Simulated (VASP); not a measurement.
# PtS₂: binding of two layers

PtS₂, sheet, 6 atoms in the cell. PBE with MBD; PAW potentials S, Pt (PBE set).

Vacuum (Å): 14; k-point spacing in the plane (1/Å): 0.3; In-plane mesh in multiples of three: yes; Starting cell: layer relaxed first with the same functional; Shift of the second layer (fractional): 0.3333, 0.3333.

## Input

INCAR:
```
SYSTEM = PtS2
PREC = Accurate
ENCUT = 340
EDIFF = 1E-6
ISMEAR = 0
SIGMA = 0.05
LREAL = .False.
LASPH = .True.
ALGO = Normal
NELM = 120
LWAVE = .False.
LCHARG = .False.
GGA = PE
IVDW = 202
KPAR = 4
```

KPOINTS:
```
Automatic mesh
0
Gamma
  9 9 1
  0 0 0
```

POSCAR.step1:
```
PtS2
1.0
    3.5480537420      0.0000000000      0.0000000000
    1.7740268710      3.0727046746      0.0000000000
    0.0000000000      0.0000000000     16.4723497604
S Pt
2 1
Direct
    0.0000000000      0.0000000000      0.4249545512
    0.6666666666      0.6666666666      0.5750454488
    0.3333333333      0.3333333333      0.5000000000
```

POSCAR.step2:
```
PtS2
1.0
    3.5480537420      0.0000000000      0.0000000000
    1.7740268710      3.0727046746      0.0000000000
    0.0000000000      0.0000000000     21.2599649602
S Pt
4 2
Direct
    0.0000000000      0.0000000000      0.3292573630
    0.6666666666      0.6666666666      0.4455487005
    0.3333333333      0.3333333333      0.5544512995
    0.9999999999      0.9999999999      0.6707426370
    0.3333333333      0.3333333333      0.3874030317
    0.6666666666      0.6666666666      0.6125969683
```

POSCAR.step3:
```
PtS2
1.0
    3.5480537420      0.0000000000      0.0000000000
    1.7740268710      3.0727046746      0.0000000000
    0.0000000000      0.0000000000     21.5099649599
S Pt
4 2
Direct
    0.0000000000      0.0000000000      0.3254305627
    0.6666666666      0.6666666666      0.4403703017
    0.3333333333      0.3333333333      0.5596296983
    0.9999999999      0.9999999999      0.6745694373
    0.3333333333      0.3333333333      0.3829004322
    0.6666666666      0.6666666666      0.6170995678
```

POSCAR.step4:
```
PtS2
1.0
    3.5480537420      0.0000000000      0.0000000000
    1.7740268710      3.0727046746      0.0000000000
    0.0000000000      0.0000000000     21.7599649592
S Pt
4 2
Direct
    0.0000000000      0.0000000000      0.3216916945
    0.6666666666      0.6666666666      0.4353108922
    0.3333333333      0.3333333333      0.5646891078
    0.9999999999      0.9999999999      0.6783083055
    0.3333333333      0.3333333333      0.3785012933
    0.6666666666      0.6666666666      0.6214987066
```

POSCAR.step5:
```
PtS2
1.0
    3.5480537420      0.0000000000      0.0000000000
    1.7740268710      3.0727046746      0.0000000000
    0.0000000000      0.0000000000     22.0099649602
S Pt
4 2
Direct
    0.0000000000      0.0000000000      0.3180377621
    0.6666666666      0.6666666666      0.4303664172
    0.3333333333      0.3333333333      0.5696335828
    0.9999999999      0.9999999999      0.6819622379
    0.3333333333      0.3333333333      0.3742020896
    0.6666666666      0.6666666666      0.6257979104
```

POSCAR.step6:
```
PtS2
1.0
    3.5480537420      0.0000000000      0.0000000000
    1.7740268710      3.0727046746      0.0000000000
    0.0000000000      0.0000000000     22.2599649599
S Pt
4 2
Direct
    0.0000000000      0.0000000000      0.3144659038
    0.6666666666      0.6666666666      0.4255330041
    0.3333333333      0.3333333333      0.5744669959
    0.9999999999      0.9999999999      0.6855340962
    0.3333333333      0.3333333333      0.3699994539
    0.6666666666      0.6666666666      0.6300005460
```

POSCAR.step7:
```
PtS2
1.0
    3.5480537420      0.0000000000      0.0000000000
    1.7740268710      3.0727046746      0.0000000000
    0.0000000000      0.0000000000     22.6599649577
S Pt
4 2
Direct
    0.0000000000      0.0000000000      0.3089148643
    0.6666666666      0.6666666666      0.4180213772
    0.3333333333      0.3333333333      0.5819786228
    0.9999999999      0.9999999999      0.6910851357
    0.3333333333      0.3333333333      0.3634681207
    0.6666666666      0.6666666666      0.6365318793
```

POSCAR.step8:
```
PtS2
1.0
    3.5480537420      0.0000000000      0.0000000000
    1.7740268710      3.0727046746      0.0000000000
    0.0000000000      0.0000000000     23.2599649579
S Pt
4 2
Direct
    0.0000000000      0.0000000000      0.3009462831
    0.6666666666      0.6666666666      0.4072383504
    0.3333333333      0.3333333333      0.5927616496
    0.9999999999      0.9999999999      0.6990537169
    0.3333333333      0.3333333333      0.3540923168
    0.6666666666      0.6666666666      0.6459076832
```

Commands (each step's output is kept before the next begins):
```
cat potpaw_PBE.64/S/POTCAR potpaw_PBE.64/Pt/POTCAR > POTCAR
cp POSCAR.step1 POSCAR
mpirun -np 4 vasp_std > vasp.out
rm WAVECAR CHG
cp POSCAR.step2 POSCAR
mpirun -np 4 vasp_std > vasp.out
rm WAVECAR CHG
cp POSCAR.step3 POSCAR
mpirun -np 4 vasp_std > vasp.out
rm WAVECAR CHG
cp POSCAR.step4 POSCAR
mpirun -np 4 vasp_std > vasp.out
rm WAVECAR CHG
cp POSCAR.step5 POSCAR
mpirun -np 4 vasp_std > vasp.out
rm WAVECAR CHG
cp POSCAR.step6 POSCAR
mpirun -np 4 vasp_std > vasp.out
rm WAVECAR CHG
cp POSCAR.step7 POSCAR
mpirun -np 4 vasp_std > vasp.out
rm WAVECAR CHG
cp POSCAR.step8 POSCAR
mpirun -np 4 vasp_std > vasp.out
```

## Result

- Binding energy (meV/Å²): -13.3
- Distance between the layers' facing planes (Å): 3.15

Binding curve:

| distance (Å) | energy (eV per cell) |
|---|---|
| 2.31 | 0.1087 |
| 2.56 | -0.0570 |
| 2.81 | -0.1250 |
| 3.06 | -0.1441 |
| 3.31 | -0.1401 |
| 3.71 | -0.1179 |
| 4.32 | -0.0845 |

VASP 6.6.1 took 140 s on 4 cores (Intel Xeon 6975P-C (Granite Rapids)), a shared host.
